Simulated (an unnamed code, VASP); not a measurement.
# InF: VASP beside the unnamed code, part 2 of 2

Wanted: the spread between two codes on one cell, functional and k mesh. The cell is generated by rule, not measured, and may not be a known phase. The cell is taken from a series of runs on this material, whose earlier steps may have relaxed, scaled, displaced or heated it; both programs get it as it stands.

VASP 6.6.1 and the unnamed code.

So far. Step 2 (unnamed code: single point, LDA, pair 1): The run ends at a pressure of 0.08 GPa, with forces up to 0.18 eV/Å. Step 3 (VASP: single point, LDA, pair 1): The run ends at a pressure of -0.06 GPa, with forces up to 0.18 eV/Å.

### 5. VASP: single point, LDA, pair 2

Level of this step: LDA; plane waves and PAW (In_d, F); invented cell (VASP).

A single point takes one fixed geometry, so differences don't come from the geometry; what else differs is listed under the comparison.

INCAR

```
SYSTEM = InF
PREC = Accurate
ENCUT = 600
EDIFF = 1E-06
NELM = 120
ISMEAR = 1
SIGMA = 0.2
LREAL = .FALSE.
ALGO = Normal
GGA = PW92
NBANDS = 74
LORBIT = 11
LWAVE = .FALSE.
LCHARG = .FALSE.
ISIF = 2
LASPH = .TRUE.
GGA_COMPAT = .FALSE.
KPAR = 2
```

POSCAR

```
InF
1.0
   -4.7665226873     -2.7519531566      0.0000000000
   -4.7665226873      2.7519531566      0.0000000000
    0.0000000000      0.0000000000     -7.5354644677
In F
6 6
Direct
    0.3333333333      0.3333333333      0.0000000000
    1.0000000000      1.0000000000      0.0089592474
    0.6666666666      0.6666666666      0.9910407526
    0.3333333333      0.3333333333      0.5000000000
    1.0000000000      1.0000000000      0.4910407526
    0.6666666666      0.6666666666      0.5089592474
    0.3627046369      0.9853143482      0.7500000000
    0.9853143482      0.6519810149      0.7500000000
    0.6519810149      0.3627046368      0.7500000000
    0.3039620298      0.6813523184      0.2500000000
    0.0146856517      0.3039620297      0.2500000000
    0.6813523184      0.0146856517      0.2500000000
```

KPOINTS

```
Automatic mesh
0
Gamma
9 9 6
0 0 0
```

Potentials, in the order of the species: In_d and F (LDA family, release 64).

Command:

```console
mpirun -np 2 vasp_std
```

Numbers of over 12 decimals in the logs are rounded to 6 here.

What it wrote:

```text
[banner, memory and clock lines left out]
running    2 mpi-ranks, on    1 nodes
[...]
[... a notice as in an earlier step ...]

 LDA part: xc-table for (Slater(with rela. corr.)+PW92), standard interpolation
 POSCAR, INCAR and KPOINTS ok, starting setup
[...]
entering main loop
       N       E                     dE             d eps       ncg     rms          rms(c)
DAV:   1     0.189791901881E+04    0.18979E+04   -0.59024E+04  9058   0.250E+03
DAV:   2     0.389845886858E+03   -0.15081E+04   -0.14439E+04  9040   0.702E+02
DAV:   3    -0.109322487757E+02   -0.40078E+03   -0.38028E+03  9500   0.305E+02
DAV:   4    -0.551974490516E+02   -0.44265E+02   -0.43498E+02 11360   0.103E+02
[...]
DAV:  12    -0.510993059443E+02    0.43903E-05   -0.14757E-04 12132   0.626E-02    0.278E-02
DAV:  13    -0.510993064504E+02   -0.50609E-06   -0.10673E-05  9000   0.158E-02    0.207E-02
DAV:  14    -0.510993063878E+02    0.62571E-07   -0.53296E-07  5274   0.813E-03
   1 F= -.51099306E+02 E0= -.51100574E+02  d E =0.380226E-02
```

From OUTCAR (step 5):

```text
  Total        0.1010276      0.1010276      0.8458347     -0.0000001     -0.0000000     -0.0000000
  in kB        0.8187816      0.8187816      6.8550927     -0.0000007     -0.0000000     -0.0000000
  external PRESSURE =       2.8308853 kB  Pullay stress =       0.0000000 kB

 POSITION                                       TOTAL-FORCE (eV/Angst)
 -----------------------------------------------------------------------------------
     -3.17768      0.00000      0.00000        -0.000000      0.000000     -0.000000
      0.00000      0.00000     -0.06751         0.000000      0.000000     -0.280424
     -6.35536      0.00000     -7.46795         0.000000      0.000000      0.280424
     -3.17768      0.00000     -3.76773        -0.000000      0.000000      0.000000
      0.00000      0.00000     -3.70022        -0.000000      0.000000      0.280424
     -6.35536      0.00000     -3.83524         0.000000      0.000000     -0.280424
     -6.42536      1.71339     -5.65160        -0.067003     -0.048047     -0.000000
     -7.80421     -0.91732     -5.65160         0.075111     -0.034003      0.000000
     -4.83652     -0.79608     -5.65160        -0.008108      0.082050     -0.000000
     -4.69652      1.03856     -1.88387         0.067003      0.048047     -0.000000
     -1.51884      0.79608     -1.88387         0.008108     -0.082050      0.000000
     -3.31768     -1.83464     -1.88387        -0.075111      0.034003      0.000000
 -----------------------------------------------------------------------------------
    total drift:                               -0.000004      0.000001      0.000000

  FREE ENERGIE OF THE ION-ELECTRON SYSTEM (eV)
  ---------------------------------------------------
  free  energy   TOTEN  =       -51.0993063878 eV

  energy  without entropy=      -51.1031086517  energy(sigma->0) =      -51.10057381

[... 2 parts as in an earlier step ...]

[... 1 further part left out ...]
[key lines of the parts left out:]
E-fermi :   5.9628
```

The run ends at a pressure of 0.28 GPa, with forces up to 0.28 eV/Å.

### 6. The unnamed code: single point, LDA, pair 2

The same cell, functional (in two slightly different forms), mesh and smearing now go to the unnamed code, which takes its cutoff from its data sets.

The cell is taken from a series of runs on this material, whose earlier steps may have relaxed, scaled, displaced or heated it; both programs get it as it stands.

input.yaml

```yaml
crystal:
  lattice:
    - [-4.7665226873, -2.7519531566, 0.0]
    - [-4.7665226873, 2.7519531566, 0.0]
    - [0.0, 0.0, -7.5354644677]
  atoms:
    - { symbol: In, position: [0.3333333333, 0.3333333333, -1.45e-08] }
    - { symbol: In, position: [1.0, -5.4e-08, 0.0089590921] }
    - { symbol: In, position: [0.6666666667, 0.6666667207, -0.0089594026] }
    - { symbol: In, position: [0.3333333333, 0.3333333333, 0.5000000145] }
    - { symbol: In, position: [1.0, -5.4e-08, 0.4910409079] }
    - { symbol: In, position: [0.6666666667, 0.6666667207, 0.5089594026] }
    - { symbol: F, position: [0.3627048499, 0.9853142775, 0.75] }
    - { symbol: F, position: [-0.0146851898, 0.6519806594, 0.75] }
    - { symbol: F, position: [0.6519814054, 0.3627045304, 0.75] }
    - { symbol: F, position: [0.3039618168, 0.6813524607, 0.25] }
    - { symbol: F, position: [0.0146851898, 0.3039621363, 0.25] }
    - { symbol: F, position: [0.681351928, 0.0146859357, 0.25] }
kpoints:
  mp_grid: { grid: [9, 9, 6] }
hamiltonian:
  xc: lda
scf:
  occupations: { method: methfessel_paxton, width: 0.2 }
output:
  forces: true
  stress: true
  eigenvalues: true
```

Command:

```console
dft run input.yaml --threads 4 --pin off --max-ram 7168MiB --backend cpu --events-out ev --progress --plain --runs-dir out
```

What it wrote:

```text
[...]
Crystal: 12 atoms, lattice volume = 197.689 Å³
Basis set: ecut = 420 eV, 3931 PW (Γ)
Bands: 72, of which v1, the nominal top of the filled ones, is band 60 counted from 1 (59 counted from 0)
Symmetry: 12 space group operations
[...]
k-points: 60 of 486
[...]
k-point 0: bands = [... 56 lower, 8.1379, 8.2506, 9.2241, 9.3500, 9.8373, 10.4179, 10.4179, 10.4650, ... 6 higher]
  k-point 1: bands = [... 56 lower, 8.2251, 8.3276, 9.2244, 9.2903, 10.1942, 10.2726, 10.2726, 10.3057, ... 6 higher]
  k-point 2: bands = [... 56 lower, 8.4463, 8.5166, 9.1128, 9.1275, 10.0694, 10.0694, 10.0859, 10.0859, ... 6 higher]
  k-point 59: bands = [... 56 lower, 6.6371, 6.6371, 6.7851, 6.7851, 11.9095, 11.9095, 12.0397, 12.0397, ... 6 higher]
[key lines of the parts left out:]
SCF converged after 7 iterations
Free energy (F): -37506.386735 eV
Fermi energy:    8.827815 eV
P = ⅓ Tr σ = 0.4077 GPa (4.077 kbar)
```

Run time: 11 s. Hardware: 4 threads of Arm Neoverse V2, shared host; peak memory 0.98 GiB.

The run ends at a pressure of 0.41 GPa, with forces up to 0.30 eV/Å.

### 7. Comparison

The two programs side by side:

```csv
quantity,unnamed code,VASP,difference
pressure (GPa),0.41,0.28,+0.12
```

Forces on 7 of the 12 atoms, those with the largest forces and the largest differences (eV/Å; atoms numbered as in POSCAR):

```csv
atom,"unnamed code x, y, z","VASP x, y, z"
In2,"0.000, 0.000, -0.296","0.000, 0.000, -0.280"
In3,"0.000, 0.000, 0.296","0.000, 0.000, 0.280"
In5,"0.000, 0.000, 0.296","0.000, 0.000, 0.280"
In6,"0.000, 0.000, -0.296","0.000, 0.000, -0.280"
F8,"0.082, -0.032, 0.000","0.075, -0.034, 0.000"
F11,"0.013, -0.087, 0.000","0.008, -0.082, 0.000"
F12,"-0.082, 0.032, 0.000","-0.075, 0.034, 0.000"
```

The forces differ by 5.8 meV/Å r.m.s., which is 5.9 % of the r.m.s. force of 0.099 eV/Å (both taken over all components).

### 8. VASP: single point, LDA, pair 3

With cell and atoms fixed, the geometry can't cause a difference; cores, projectors, grids and the points listed under the comparison can.

INCAR is that of step 5.

POSCAR

```
InF
1.0
   -4.7665226873     -2.7519531566      0.0000000000
   -4.7665226873      2.7519531566      0.0000000000
    0.0000000000      0.0000000000     -7.5354644677
In F
6 6
Direct
    0.3333333333      0.3333333333      0.0000000000
    1.0000000000      1.0000000000      0.0140788173
    0.6666666666      0.6666666666      0.9859211827
    0.3333333333      0.3333333333      0.5000000000
    1.0000000000      1.0000000000      0.4859211827
    0.6666666666      0.6666666666      0.5140788173
    0.3794882389      0.9769225472      0.7500000000
    0.9769225472      0.6435892139      0.7500000000
    0.6435892139      0.3794882388      0.7500000000
    0.2871784278      0.6897441194      0.2500000000
    0.0230774527      0.2871784277      0.2500000000
    0.6897441194      0.0230774527      0.2500000000
```

KPOINTS is that of step 5.

Command:

```console
mpirun -np 2 vasp_std
```

What it wrote:

```text
[... set-up lines as in an earlier step ...]
 entering main loop
       N       E                     dE             d eps       ncg     rms          rms(c)
DAV:   1     0.189756965523E+04    0.18976E+04   -0.58993E+04  9146   0.251E+03
DAV:   2     0.389763919256E+03   -0.15078E+04   -0.14415E+04  9072   0.706E+02
DAV:   3    -0.105109557711E+02   -0.40027E+03   -0.38110E+03  9420   0.306E+02
DAV:   4    -0.551520987852E+02   -0.44641E+02   -0.43791E+02 11400   0.104E+02
[...]
DAV:  12    -0.511823824694E+02    0.36352E-05   -0.17565E-04 12470   0.688E-02    0.308E-02
DAV:  13    -0.511823835147E+02   -0.10453E-05   -0.15239E-05  9434   0.274E-02    0.187E-02
DAV:  14    -0.511823832691E+02    0.24564E-06   -0.11015E-06  5282   0.103E-02
   1 F= -.51182383E+02 E0= -.51183586E+02  d E =0.360762E-02
```

OUTCAR, selected parts (step 8):

```text
  Total        0.9053242      0.9053242      2.1024036     -0.0000001     -0.0000000      0.0000000
  in kB        7.3372276      7.3372276     17.0389937     -0.0000008     -0.0000000      0.0000000
  external PRESSURE =      10.5711497 kB  Pullay stress =       0.0000000 kB

 POSITION                                       TOTAL-FORCE (eV/Angst)
 -----------------------------------------------------------------------------------
     -3.17768      0.00000      0.00000        -0.000000     -0.000000     -0.000000
      0.00000      0.00000     -0.10609        -0.000000      0.000000     -0.346565
     -6.35536      0.00000     -7.42937        -0.000000     -0.000000      0.346565
     -3.17768      0.00000     -3.76773        -0.000000      0.000000     -0.000000
      0.00000      0.00000     -3.66164        -0.000000      0.000000      0.346565
     -6.35536      0.00000     -3.87382        -0.000000     -0.000000     -0.346565
     -6.46536      1.64411     -5.65160        -0.109572      0.003569     -0.000000
     -7.72421     -0.91732     -5.65160         0.051695     -0.096676     -0.000000
     -4.87652     -0.72679     -5.65160         0.057877      0.093107      0.000000
     -4.65652      1.10784     -1.88387         0.109572     -0.003569     -0.000000
     -1.47884      0.72679     -1.88387        -0.057877     -0.093107      0.000000
     -3.39768     -1.83464     -1.88387        -0.051695      0.096676     -0.000000
 -----------------------------------------------------------------------------------
    total drift:                               -0.000004      0.000001      0.000000

  FREE ENERGIE OF THE ION-ELECTRON SYSTEM (eV)
  ---------------------------------------------------
  free  energy   TOTEN  =       -51.1823832691 eV

  energy  without entropy=      -51.1859908910  energy(sigma->0) =      -51.18358581

[... 2 parts as in an earlier step ...]

[... 1 further part left out ...]
[key lines of the parts left out:]
E-fermi :   5.9522
```

The run ends at a pressure of 1.06 GPa, with forces up to 0.35 eV/Å.

### 9. The unnamed code: single point, LDA, pair 3

The same cell, functional (in two slightly different forms), mesh and smearing now go to the unnamed code, which takes its cutoff from its data sets.

The cell is taken from a series of runs on this material, whose earlier steps may have relaxed, scaled, displaced or heated it; both programs get it as it stands.

input.yaml

```yaml
crystal:
  lattice:
    - [-4.7665226873, -2.7519531566, 0.0]
    - [-4.7665226873, 2.7519531566, 0.0]
    - [0.0, 0.0, -7.5354644677]
  atoms:
    - { symbol: In, position: [0.3333333333, 0.3333333333, -2.29e-08] }
    - { symbol: In, position: [1.0, -8.48e-08, 0.0140785734] }
    - { symbol: In, position: [0.6666666667, 0.6666667515, -0.0140790612] }
    - { symbol: In, position: [0.3333333333, 0.3333333333, 0.5000000229] }
    - { symbol: In, position: [1.0, -8.48e-08, 0.4859214266] }
    - { symbol: In, position: [0.6666666667, 0.6666667515, 0.5140790612] }
    - { symbol: F, position: [0.3794885736, 0.976922436, 0.75] }
    - { symbol: F, position: [-0.0230767268, 0.6435886553, 0.75] }
    - { symbol: F, position: [0.6435898275, 0.3794880715, 0.75] }
    - { symbol: F, position: [0.287178093, 0.689744343, 0.25] }
    - { symbol: F, position: [0.0230767268, 0.2871785951, 0.25] }
    - { symbol: F, position: [0.6897435058, 0.023077899, 0.25] }
kpoints:
  mp_grid: { grid: [9, 9, 6] }
hamiltonian:
  xc: lda
scf:
  occupations: { method: methfessel_paxton, width: 0.2 }
output:
  forces: true
  stress: true
  eigenvalues: true
```

Command:

```console
dft run input.yaml --threads 4 --pin off --max-ram 7168MiB --backend cpu --events-out ev --progress --plain --runs-dir out
```

What it wrote:

```text
[...]
Crystal: 12 atoms, lattice volume = 197.689 Å³
Basis set: ecut = 420 eV, 3931 PW (Γ)
Bands: 72, of which v1, the nominal top of the filled ones, is band 60 counted from 1 (59 counted from 0)
Symmetry: 12 space group operations
[...]
k-points: 60 of 486
[...]
k-point 0: bands = [... 56 lower, 8.1533, 8.4098, 9.1103, 9.2984, 9.9978, 10.3901, 10.3901, 10.5039, ... 6 higher]
  k-point 1: bands = [... 56 lower, 8.2239, 8.4575, 9.1416, 9.2588, 10.2632, 10.2632, 10.3396, 10.3442, ... 6 higher]
  k-point 2: bands = [... 56 lower, 8.4053, 8.5560, 9.1206, 9.1579, 10.0816, 10.0816, 10.1218, 10.1218, ... 6 higher]
  k-point 59: bands = [... 56 lower, 6.6057, 6.6057, 6.8508, 6.8508, 11.8603, 11.8603, 12.0520, 12.0520, ... 6 higher]
[key lines of the parts left out:]
SCF converged after 7 iterations
Free energy (F): -37506.476724 eV
Fermi energy:    8.816395 eV
P = ⅓ Tr σ = 1.1847 GPa (11.847 kbar)
```

Wall time 11 s (4 threads of Arm Neoverse V2, shared host); peak memory 0.97 GiB.

The run ends at a pressure of 1.18 GPa, with forces up to 0.37 eV/Å.

### 10. Differences

The two programs side by side:

```csv
quantity,unnamed code,VASP,difference
pressure (GPa),1.18,1.06,+0.13
```

Forces on 7 of the 12 atoms, those with the largest forces and the largest differences (eV/Å; atoms numbered as in POSCAR):

```csv
atom,"unnamed code x, y, z","VASP x, y, z"
In2,"0.000, 0.000, -0.371","0.000, 0.000, -0.347"
In3,"0.000, 0.000, 0.371","0.000, 0.000, 0.347"
In5,"0.000, 0.000, 0.371","0.000, 0.000, 0.347"
In6,"0.000, 0.000, -0.371","0.000, 0.000, -0.347"
F8,"0.061, -0.094, 0.000","0.052, -0.097, 0.000"
F9,"0.051, 0.100, 0.000","0.058, 0.093, 0.000"
F11,"-0.051, -0.100, 0.000","-0.058, -0.093, 0.000"
```

The forces differ by 9.2 meV/Å r.m.s., which is 7.5 % of the r.m.s. force of 0.124 eV/Å (both taken over all components).

### 11. Outcome

```
r.m.s. force difference (single point, LDA, pair 1) : 3.2 meV/Å
r.m.s. force difference (single point, LDA, pair 2) : 5.8 meV/Å
r.m.s. force difference (single point, LDA, pair 3) : 9.2 meV/Å
```

In words: The r.m.s. force difference is 9.2 meV/Å (single point, LDA, pair 3), within the 12 meV/Å picked in this series as the mark of a large difference. 3 further pairs of this series are not shown here. How closely two codes agree says nothing of how well the functional describes the real material.

[Lines on the potential files, build, host, timing and source positions are cut from VASP's logs without a mark.]

[Logs are printed without paths, hosts, clocks, repeated set-up lines and the standing remarks that a program may print on its own settings, such as how far it seeks lower states.]

[Hosts, paths, dates, database ids (printed as entryN), source tags and the programs' standing remarks are cut or masked in the printed files.]

[VASP runs that did not converge can be left out without a line of their own.]
